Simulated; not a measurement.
Relaxing an invented Nd2H3 structure

All numbers below come from an electronic-structure code, DFT PBE, scalar-relativistic, plane waves, PAW, and for the lanthanide a 4f-in-core norm-conserving potential. Cutoff 660 eV, Gaussian smearing, Γ-centred meshes. Cell and atoms relax first on a coarse mesh and then on a finer one. In between, the cell is made exact in the group found at 0.06 Å. In metals the finer mesh still leaves noise of several meV/atom or more. The steps can't lower the symmetry of their start. No spin polarisation.

The cell of Nd2H3 is invented: random cell by space group and Wyckoff sites (P3m1, No. 156). Its size is a rough estimate.

```cif
data_structure
_symmetry_space_group_name_H-M 'P 1'
_symmetry_Int_Tables_number 1
_cell_length_a 4.5465
_cell_length_b 4.5465
_cell_length_c 4.7117
_cell_angle_alpha 90.000
_cell_angle_beta 90.000
_cell_angle_gamma 120.000
_cell_volume 84.34
loop_
_atom_site_label
_atom_site_type_symbol
_atom_site_fract_x
_atom_site_fract_y
_atom_site_fract_z
_atom_site_occupancy
Nd1 Nd 0.33333 0.66667 0.67220 1
Nd2 Nd 0.66667 0.33333 0.27033 1
H1 H 0.88555 0.11445 0.94186 1
H2 H 0.88555 0.77111 0.94186 1
H3 H 0.22889 0.11445 0.94186 1
```

Energies over the elements count from the elements' standard structures at the same level (H₂ as a molecule), with no fitted energy shifts.

Question: Where does the relaxation end?

Answer: The symmetry goes from P3m1 (No. 156) to P-6m2 (No. 187). The volume per atom stays near 16.9 Å³. The shortest distance goes from 1.56 Å (H–H) to 2.29 Å (H–H). The energy falls by about 0.52 eV/atom (the start's value is from the coarse mesh). The end is written in a standard setting, so origin, axes and order of atoms can differ from the start's. Conventional cell: a = 4.958 Å, c = 3.978 Å. Around Nd on its first site lie 6 H at 2.48 Å; Nd on its second site has 6 H at 2.39 Å; H has 2 H at 2.29 Å, 4 Nd at 2.39–2.48 Å and 2 H at 2.67 Å.

```cif
data_structure
_symmetry_space_group_name_H-M 'P-6m2'
_symmetry_Int_Tables_number 187
_cell_length_a 4.9581
_cell_length_b 4.9581
_cell_length_c 3.9777
_cell_angle_alpha 90.000
_cell_angle_beta 90.000
_cell_angle_gamma 120.000
_cell_volume 84.68
loop_
_atom_site_label
_atom_site_type_symbol
_atom_site_symmetry_multiplicity
_atom_site_Wyckoff_symbol
_atom_site_fract_x
_atom_site_fract_y
_atom_site_fract_z
_atom_site_occupancy
Nd1 Nd 1 b 0.00000 0.00000 0.50000 1
Nd2 Nd 1 c 0.33333 0.66667 0.00000 1
H1 H 3 k 0.48750 0.51250 0.50000 1
```

Question: Give its energy and gap.

Answer:

- Energy over the elements: −0.23 eV/atom
- Gap on the 12×12×10 mesh of the 5-atom cell: 0 eV (a metal)

The last run used Gaussian smearing of 0.10 eV. With hydrogen, zero-point motion can shift formation energies by some tens of meV/atom. A later test with randomly moved atoms came back to the same energy, though modes that don't fit the test's cell weren't probed. Another cell of Nd2H3 relaxed alike, in P-4m2, lies 185 meV/atom lower, so this cell isn't the stable form at this level.

The lanthanide is trivalent by construction, without f bands, f moments or other valences. The reference runs of the other elements, and any phases without the lanthanide, used 420 eV, which shifts energies against them by under 10 meV/atom. The lanthanide's reference is the lowest of its hcp, dhcp and fcc cells.

Wall times with 5 atoms in the input, where recorded: PBE single point, 6.5 s; PBE cell relaxation (3 runs), 80 s to 2.7 min each. They ran on one thread of Arm Neoverse V1. Launch command: `dft run input.yaml --threads 1 --pin off --max-ram 2560MiB --backend cpu --events-out ev --progress --plain --runs-dir out`. The times give a sense of scale, and aren't a controlled comparison. The hosts were shared, so the times are rough. The program was a development build.
